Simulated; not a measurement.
Level of theory: DFT PBE, scalar-relativistic, plane waves, PAW. Cutoff 420 eV, Γ-centred meshes of about 0.25 Å⁻¹ or finer for metals and 0.3 Å⁻¹ for insulators (2π included), Gaussian smearing. No spin polarisation.

A search over trial structures of ZnGe2N4 gave this relaxed cell.

```
Zn Ge N
1.0
    -1.76488    4.55201    2.52460
     1.76488   -4.55201    2.52460
     1.76488    4.55201   -2.52460
Zn Ge N
1 2 4
Direct
  0.01053 0.01053 0.00000
  0.65761 0.47889 0.17873
  0.30016 0.47889 0.82127
  0.06043 0.86055 0.19988
  0.38930 0.07308 0.68378
  0.38930 0.70551 0.31622
  0.66067 0.86055 0.80012
```

Q: Is it a true minimum?

A: It is locally stable on this q mesh, but a lower structure lies near. The phonons at Γ show no imaginary mode. (Phonon run: 10×10×10 k mesh, Gaussian smearing of 0.10 eV.) With atoms moved at random and symmetry off, it falls by 153 meV/atom into P1 (No. 1). Conventional cell: a = 3.183 Å, b = 5.472 Å, c = 5.592 Å, α = 62.2°, β = 73.7°, γ = 89.2°. Zn has 1 N at 1.96 Å and 3 N at 2.09–2.18 Å; around Ge on its first site lie 4 N at 1.86–1.94 Å; Ge on its second site has 4 N at 1.83–2.00 Å; N on its first site has 3 Ge at 1.94–2.00 Å and 1 Zn at 2.18 Å; 3 more sites not described.

```
Zn Ge N
1.0
     3.18346    0.00000    0.00000
     0.07937    5.47145    0.00000
     1.57063    2.58204    4.70533
Zn Ge N
1 2 4
Direct
  0.09675 0.06805 0.01332
  0.75728 0.65187 0.65324
  0.45729 0.40733 0.30333
  0.94509 0.62188 0.30672
  0.27732 0.84649 0.60778
  0.33720 0.08420 0.64216
  0.59706 0.32019 0.00546
```

Phonons of metals hang on the k mesh and the smearing.

Wall times, where recorded: PBE cell relaxation (2 runs, 7 atoms), 3.8 to 6.6 min each on one thread; PBE phonon run, 9.8 min on 3 threads. They ran on Intel Xeon 6975P-C (Granite Rapids). Launch command of the longest: `dft run input.yaml --threads 3 --pin off --max-ram 7680MiB --backend cpu --events-out ev --progress --plain --runs-dir out`. This isn't a like-for-like benchmark. The hosts were shared, so the times are rough. The program was a development build.
